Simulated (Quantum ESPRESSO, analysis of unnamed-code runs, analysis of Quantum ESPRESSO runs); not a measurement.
# Reproducing a measured local vibrational mode: Ga-H pair in Si (Quantum ESPRESSO)

Aim: the local vibrational mode of the Ga-H pair in Si, to be set beside the measurement. Set-up: PBE, GBRV 1.5 PBE, 32-site cell, PBE lattice, k: the zone centre alone. The model is a cell of 32 host atoms with Ga put on another atom's site and H put in between. The frequencies come from force constants among the defect atom and its neighbours, with the masses of the isotopes named.

What was measured. Si-H stretch, 1H: 2171 cm⁻¹, by IR absorption (quoted in “Local vibrational modes of impurities in silicon”, 2008, M.D. McCluskey, quoting earlier work (1987)).

Main program and level: Quantum ESPRESSO 7.5; Quantum ESPRESSO plane-wave DFT, PBE, GBRV 1.5 PBE potentials; relaxation of all atoms of a defect supercell.

## Step 1: Set-up

The cell holds 33 atoms: 31 Si, 1 Ga and 1 H. Cell: a = 9.471 Å, b = 9.471 Å, c = 9.471 Å, α = 109.5°, β = 109.5°, γ = 109.5°. It derives from Si (space group Fd-3m). Nearest the centre at fractional (0.441, 0.500, 0.500): H33 at 0.56 Å, Ga11 at 1.01 Å, Si23 at 2.08 Å, Si27 at 2.60 Å, Si32 at 2.61 Å, Si26 at 2.62 Å, Si7 at 3.44 Å, Si8 at 3.44 Å.

The host's primitive cell comes from a first run (Quantum ESPRESSO plane-wave DFT, PBE, GBRV 1.5 PBE potentials; relaxation of cell and atoms of a defect-free cell): vectors of 3.867, 3.867 and 3.867 Å. That is 20.44 Å³ an atom, 2.1 % over the diffraction cell's volume. The supercell is built on it.

## Step 2: Relaxation, charge 0

Every later number rests on the structure around the defect, so the atoms are relaxed at the host's lattice first.

The input, pw.in:

```
&CONTROL
  calculation = 'relax'
  prefix = 'pwscf'
  outdir = './tmp'
  pseudo_dir = './pseudo'
  tprnfor = .true.
  disk_io = 'low'
  nstep = 70
  forc_conv_thr = 0.00039
  etot_conv_thr = 0.0001
/
&SYSTEM
  ibrav = 0
  nat = 33
  ntyp = 3
  ecutwfc = 45
  ecutrho = 360
  nbnd = 76
  occupations = 'smearing'
  smearing = 'fd'
  degauss = 0.00073499
  nosym = .true.
/
&ELECTRONS
  conv_thr = 3d-08
  electron_maxstep = 100
  mixing_beta = 0.5
/
&IONS
  ion_dynamics = 'bfgs'
/
ATOMIC_SPECIES
Si    28.0850 si_pbe_v1.uspp.F.UPF
Ga    69.7230 ga_pbe_v1.4.uspp.F.UPF
H      1.0080 h_pbe_v1.4.uspp.F.UPF
CELL_PARAMETERS angstrom
  -5.4682344339    5.4682344339    5.4682344339
   5.4682344339   -5.4682344339    5.4682344339
   5.4682344339    5.4682344339   -5.4682344339
ATOMIC_POSITIONS crystal
Si     0.0008165734    0.0024833153    0.5006672781
Si    -0.0024233797    0.2480167736    0.2486526419
Si    -0.0019219483    0.4989542056    0.0004214568
Si     0.0001217089    0.7520909915    0.7498511809
Si     0.2504630977    0.0001574463    0.2522831953
Si     0.2518184889    0.2523851543    0.0019653024
Si     0.2494828823    0.4981465272    0.7506309599
Si     0.2483497588    0.7496713290    0.4977832936
Si     0.4981552934   -0.0013070835    0.0003842806
Si     0.5004516592    0.2480517206    0.7491525303
Ga     0.5485605303    0.5013823860    0.4990583503
Si     0.5017577422    0.7519885513    0.2501065162
Si     0.7481932202    0.0003945671    0.7486431104
Si     0.7499589469    0.2477966688    0.4997238003
Si     0.7509752682    0.5009149794    0.2525438853
Si     0.7494748234    0.7475545020   -0.0007913317
Si    -0.0025335125   -0.0013417396    0.2491265199
Si    -0.0000454717    0.2515697445   -0.0009763204
Si    -0.0015630825    0.5008059380    0.7505158462
Si     0.0008301555    0.7501799508    0.5023242864
Si     0.2496778647    0.0001142477    0.0020097700
Si     0.2495936735    0.2482100392    0.7507207799
Si     0.2215450820    0.5002817907    0.4996815033
Si     0.2517911239    0.7523503878    0.2507179538
Si     0.4983474431   -0.0016450477    0.7503299752
Si     0.4997734639    0.2476755514    0.4994303817
Si     0.4998478748    0.5021544628    0.2505218254
Si     0.5003705932    0.7510897687    0.0023947546
Si     0.7485220739    0.0010986477    0.4998377550
Si     0.7477331971    0.2496739703    0.2484618875
Si     0.7498956827    0.4993766910   -0.0022826035
Si     0.7501313104    0.7516217137    0.7490693184
H      0.3825272129    0.5008487311    0.4983102168
K_POINTS gamma
```

Run with:

```
$ OMP_NUM_THREADS=1 mpirun -n 4 pw.x -in pw.in > pw.out
```

The program printed:

```text
This program is part of the open-source Quantum ESPRESSO suite
     for quantum simulation of materials; please cite
         "P. Giannozzi et al., J. Phys.:Condens. Matter 21 395502 (2009);
         "P. Giannozzi et al., J. Phys.:Condens. Matter 29 465901 (2017);
         "P. Giannozzi et al., J. Chem. Phys. 152 154105 (2020);
          URL
     in publications or presentations arising from this work. More details at

     gamma-point specific algorithms are used

     Subspace diagonalization in iterative solution of the eigenvalue problem:
     a serial algorithm will be used

     --------------------
     sticks:   dense  smooth     PW     G-vecs:    dense   smooth      PW
     Min        2163    1085    272               127317    45077    5635
     Max        2166    1086    273               127320    45080    5636
     Sum        8659    4343   1089               509275   180313   22543

     Using Slab Decomposition

     bravais-lattice index     =            0
     lattice parameter (alat)  =      17.8981  a.u.
     unit-cell volume          =    4413.6508 (a.u.)^3
     number of atoms/cell      =           33
     number of atomic types    =            3
     number of electrons       =       144.00
     number of Kohn-Sham states=           76
     kinetic-energy cutoff     =      45.0000  Ry
     charge density cutoff     =     360.0000  Ry
     scf convergence threshold =      3.0E-08
     mixing beta               =       0.5000
     number of iterations used =            8  plain     mixing
     energy convergence thresh.=      1.0E-04
     force convergence thresh. =      3.9E-04
     Exchange-correlation=  SLA  PW   PBX  PBC
                           (   1   4   3   4   0   0   0)
     nstep                     =           70

     celldm(1)=  17.898087  celldm(2)=   0.000000  celldm(3)=   0.000000
     celldm(4)=   0.000000  celldm(5)=   0.000000  celldm(6)=   0.000000

     crystal axes: (cart. coord. in units of alat)
               a(1) = (  -0.577350   0.577350   0.577350 )
               a(2) = (   0.577350  -0.577350   0.577350 )
               a(3) = (   0.577350   0.577350  -0.577350 )

     reciprocal axes: (cart. coord. in units 2 pi/alat)
               b(1) = ( -0.000000  0.866025  0.866025 )
               b(2) = (  0.866025 -0.000000  0.866025 )
               b(3) = (  0.866025  0.866025  0.000000 )

     PseudoPot. # 1 for Si read from file:
     si_pbe_v1.uspp.F.UPF
     Pseudo is Ultrasoft + core correction, Zval =  4.0
     Generated by new atomic code, or converted to UPF format
     Using radial grid of  899 points,  6 beta functions with:
                l(1) =   0
                l(2) =   0
                l(3) =   1
                l(4) =   1
                l(5) =   2
                l(6) =   2
     Q(r) pseudized with  8 coefficients,  rinner =    0.900   0.900   0.900
                                                       0.900   0.900

     PseudoPot. # 2 for Ga read from file:
     ga_pbe_v1.4.uspp.F.UPF
     Pseudo is Ultrasoft + core correction, Zval = 19.0
     Generated by new atomic code, or converted to UPF format
     Using radial grid of  871 points,  6 beta functions with:
                l(1) =   0
                l(2) =   0
                l(3) =   1
                l(4) =   1
                l(5) =   2
                l(6) =   2
     Q(r) pseudized with  8 coefficients,  rinner =    1.250   1.250   1.250
                                                       1.250   1.250

     PseudoPot. # 3 for H  read from file:
     h_pbe_v1.4.uspp.F.UPF
     Pseudo is Ultrasoft, Zval =  1.0
     Generated by new atomic code, or converted to UPF format
     Using radial grid of  615 points,  2 beta functions with:
                l(1) =   0
                l(2) =   0
     Q(r) pseudized with  8 coefficients,  rinner =    0.700

     atomic species   valence    mass     pseudopotential
     Si                4.00    28.08500     Si( 1.00)
     Ga               19.00    69.72300     Ga( 1.00)
     H                 1.00     1.00800     H ( 1.00)

     No symmetry found

   Cartesian axes

     site n.     atom                  positions (alat units)
         1        Si     tau(   1) = (   0.2900227   0.2880981  -0.2871552  )
         2        Si     tau(   2) = (   0.2881514  -0.0010320  -0.0017663  )
         3        Si     tau(   3) = (   0.2894243  -0.2889377   0.2867184  )
         4        Si     tau(   4) = (   0.8670764  -0.0012229   0.0013634  )
         5        Si     tau(   5) = (   0.0011417   0.2901698  -0.0009599  )
         6        Si     tau(   6) = (   0.0014618   0.0008075   0.2899674  )
         7        Si     tau(   7) = (   0.5769430   0.2898110  -0.0017329  )
         8        Si     tau(   8) = (   0.5768335  -0.0020428   0.2888124  )
         9        Si     tau(   9) = (  -0.2881429   0.2885866   0.2866336  )
        10        Si     tau(  10) = (   0.2868002   0.5782466  -0.0003748  )
        11        Ga     tau(  11) = (   0.2608932   0.3153698   0.3180534  )
        12        Si     tau(  12) = (   0.2888699  -0.0000718   0.5794517  )
        13        Si     tau(  13) = (   0.0004875   0.8639711  -0.0000319  )
        14        Si     tau(  14) = (  -0.0014079   0.5784392   0.2875388  )
        15        Si     tau(  15) = (   0.0014339   0.2901787   0.5769729  )
        16        Si     tau(  16) = (  -0.0015656   0.0006518   0.8647672  )
        17        Si     tau(  17) = (   0.1445213   0.1431452  -0.1460706  )
[...]
25        Si     tau(  25) = (   0.1445324   0.7218740  -0.1464320  )
        26        Si     tau(  26) = (   0.1427975   0.4338951   0.1431936  )
        27        Si     tau(  27) = (   0.1459706   0.1433071   0.4338675  )
        28        Si     tau(  28) = (   0.1461354  -0.1433702   0.7211484  )
        29        Si     tau(  29) = (  -0.1429437   0.7201066   0.1442123  )
        30        Si     tau(  30) = (  -0.1441051   0.4310042   0.4324038  )
        31        Si     tau(  31) = (  -0.1459551   0.1433193   0.7225856  )
        32        Si     tau(  32) = (   0.4333359   0.4316149   0.4345621  )
        33        H      tau(  33) = (   0.3560125   0.2193866   0.2223178  )

     number of k points=     1  Fermi-Dirac smearing, width (Ry)=  0.0007
                       cart. coord. in units 2pi/alat
        k(    1) = (   0.0000000   0.0000000   0.0000000), wk =   2.0000000

     Dense  grid:   254638 G-vectors     FFT dimensions: ( 120, 120, 120)

     Smooth grid:    90157 G-vectors     FFT dimensions: (  80,  80,  80)

[...]
atom    4 type  1   force =     0.00025429   -0.00006957    0.00026547
     atom    5 type  1   force =     0.00007054   -0.00001530   -0.00016643
     atom    6 type  1   force =     0.00002636    0.00002081    0.00010971
     atom    7 type  1   force =    -0.00021076   -0.00013233    0.00002540
     atom    8 type  1   force =    -0.00037852    0.00025955   -0.00029940
     atom    9 type  1   force =    -0.00024740   -0.00015906   -0.00014955
     atom   10 type  1   force =     0.00002676    0.00016458   -0.00011084
     atom   11 type  2   force =     0.00004396   -0.00001448    0.00010211
     atom   12 type  1   force =     0.00005545   -0.00008460    0.00038876
     atom   13 type  1   force =     0.00011185   -0.00013663    0.00009329
     atom   14 type  1   force =    -0.00000479    0.00015689   -0.00020891
     atom   15 type  1   force =     0.00002147   -0.00014514   -0.00001428
     atom   16 type  1   force =    -0.00012059    0.00020674   -0.00018734
[...]
Total force =     0.001713     Total SCF correction =     0.000047
     Energy error            =      7.5E-06 Ry
     Gradient error          =      4.2E-04 Ry/Bohr

     number of scf cycles    =  23
     number of bfgs steps    =  22

     energy             old  =    -713.5957962052 Ry
     energy             new  =    -713.5958036655 Ry

     CASE: energy            _new < energy            _old

     new trust radius        =       0.0023952638 bohr
     new conv_thr            =       0.0000000003 Ry

ATOMIC_POSITIONS (crystal)
Si               0.0033058838       -0.0005828155        0.4997955573
Si              -0.0100571304        0.2463211341        0.2464353791
Si               0.0032542809        0.5000082397       -0.0010082258
Si               0.0064228657        0.7570311787        0.7573871090
Si               0.2473038089       -0.0016105286        0.2479406681
Si               0.2464465680        0.2476481067       -0.0018040815
Si               0.2445355396        0.5003186592        0.7543122435
Si               0.2437625423        0.7545122747        0.5002529116
Si               0.5042790677        0.0010536257        0.0006251892
Si               0.4988967743        0.2506455329        0.7523244425
Ga               0.5618904890        0.5002016027        0.4998290493
Si               0.4986318571        0.7517837170        0.2504052444
Si               0.7488858836        0.0016714488        0.7498475064
Si               0.7490873725        0.2424298864        0.5001792798
Si               0.7497164294        0.5000272872        0.2429259781
Si               0.7486668711        0.7499739442        0.0022449316
[...]
NEW-OLD atomic charge density approx. for the potential

     Self-consistent Calculation

     iteration #  1     ecut=    45.00 Ry     beta= 0.50
     Davidson diagonalization with overlap
     ethr =  1.00E-06,  avg # of iterations =  5.0

     Threshold (ethr) on eigenvalues was too large:
     Diagonalizing with lowered threshold

     Davidson diagonalization with overlap
     ethr =  1.02E-09,  avg # of iterations =  8.0

     total energy              =    -713.59580760 Ry
     estimated scf accuracy    <       0.00000377 Ry

     iteration #  2     ecut=    45.00 Ry     beta= 0.50
     Davidson diagonalization with overlap
     ethr =  2.62E-09,  avg # of iterations =  2.0

     total energy              =    -713.59580813 Ry
     estimated scf accuracy    <       0.00000195 Ry

     iteration #  3     ecut=    45.00 Ry     beta= 0.50
     Davidson diagonalization with overlap
     ethr =  1.35E-09,  avg # of iterations =  2.0

     total energy              =    -713.59580849 Ry
     estimated scf accuracy    <       0.00000020 Ry

     iteration #  4     ecut=    45.00 Ry     beta= 0.50
     Davidson diagonalization with overlap
     ethr =  1.42E-10,  avg # of iterations =  2.0

     total energy              =    -713.59580849 Ry
     estimated scf accuracy    <       0.00000003 Ry

     iteration #  5     ecut=    45.00 Ry     beta= 0.50
     Davidson diagonalization with overlap
     ethr =  2.19E-11,  avg # of iterations =  2.0

     total energy              =    -713.59580850 Ry
     estimated scf accuracy    <          2.4E-09 Ry

     iteration #  6     ecut=    45.00 Ry     beta= 0.50
     Davidson diagonalization with overlap
     ethr =  1.67E-12,  avg # of iterations =  7.0

     total energy              =    -713.59580850 Ry
     estimated scf accuracy    <          3.1E-10 Ry

     iteration #  7     ecut=    45.00 Ry     beta= 0.50
     Davidson diagonalization with overlap
     ethr =  2.14E-13,  avg # of iterations =  5.0

     End of self-consistent calculation

          k = 0.0000 0.0000 0.0000 ( 11272 PWs)   bands (ev):

   -87.9342 -87.7779 -87.7777  -8.3561  -8.2236  -8.2234  -8.1652  -8.1647
    -5.7143  -3.9777  -3.7668  -3.7665  -3.7341  -3.7338  -3.7027  -3.6967
    -3.6898  -3.6888  -3.6181  -3.6181  -3.3224  -1.7809  -1.6459  -1.6455
    -1.5676  -1.5672  -1.4770   0.3950   0.5958   0.6224   0.6229   0.6651
     0.6721   0.6722   0.6910   0.6913   0.8687   0.8689   0.9335   1.9749
     2.3500   2.3503   2.4052   2.4053   2.4287   2.4435   2.4612   2.4615
     2.4979   2.7482   2.7484   3.1865   3.3156   3.3163   3.3585   3.4844
     3.4849   4.5928   4.7132   4.7143   4.7576   4.8086   4.8215   4.8219
     4.8459   4.8871   4.8871   5.2384   5.2398   6.0571   6.2309   6.2318
     6.6817   6.7403   6.9368   6.9381

     the Fermi energy is     6.4607 ev

!    total energy              =    -713.59580850 Ry
     estimated scf accuracy    <          4.4E-11 Ry
     smearing contrib. (-TS)   =      -0.00000000 Ry
     internal energy E=F+TS    =    -713.59580850 Ry

     The total energy is F=E-TS. E is the sum of the following terms:
     one-electron contribution =    -443.08732903 Ry
     hartree contribution      =     283.74074637 Ry
     xc contribution           =    -182.98516099 Ry
     ewald contribution        =    -371.26406485 Ry

     convergence has been achieved in   7 iterations

     Forces acting on atoms (cartesian axes, Ry/au):

[...]
atom   26 type  1   force =    -0.00004456   -0.00002950   -0.00007030
     atom   27 type  1   force =     0.00028515   -0.00012315   -0.00003771
     atom   28 type  1   force =    -0.00011824    0.00009941   -0.00008453
     atom   29 type  1   force =     0.00007132    0.00008509   -0.00003788
     atom   30 type  1   force =     0.00003389   -0.00028462   -0.00020112
     atom   31 type  1   force =    -0.00015271   -0.00004470    0.00006036
     atom   32 type  1   force =     0.00019436   -0.00024379    0.00002139
     atom   33 type  3   force =     0.00005729   -0.00029567    0.00012914

     Total force =     0.001490     Total SCF correction =     0.000032
     Energy error            =      4.8E-06 Ry
     Gradient error          =      3.2E-04 Ry/Bohr

     bfgs converged in  24 scf cycles and  23 bfgs steps
     (criteria: energy <  1.0E-04 Ry, force <  3.9E-04 Ry/Bohr)

     End of BFGS Geometry Optimization

     Final energy             =    -713.5958084969 Ry

     File ./tmp/pwscf.bfgs deleted, as requested
Begin final coordinates

ATOMIC_POSITIONS (crystal)
[...]
Si               0.4998608099        0.2363694312        0.5002783575
Si               0.4999245941        0.4996598161        0.2354671919
Si               0.4978050142        0.7502607461        0.0004216904
Si               0.7544514860       -0.0042048288        0.4999439874
Si               0.7455125541        0.2511524674        0.2515197980
Si               0.7546982105        0.5002106244       -0.0036925650
Si               0.7637755793        0.7638418456        0.7642871840
H                0.3754257859        0.4998479401        0.4981946772
End final coordinates

=------------------------------------------------------------------------------=
   JOB DONE.
=------------------------------------------------------------------------------=
```

The job ended after 7.2 min (4 MPI ranks of Arm Neoverse V1, shared host; peak memory 1.6 GiB; 29 min of CPU time).

The run converged, but on settings that a careful run would not use, so its numbers are not the defect's.

(Continued in part 2 of 2.)

[Logs are printed without paths, hosts, clocks, repeated set-up lines and the standing remarks that a program may print on its own settings, such as how far it seeks lower states.]

[Hosts, paths, dates, database ids (printed as entryN), source tags and the programs' standing remarks are cut or masked in the printed files.]

[For some hosts the program warned that the k-mesh of the response run may be too coarse for force constants and the static dielectric constant; such warnings are not shown here.]
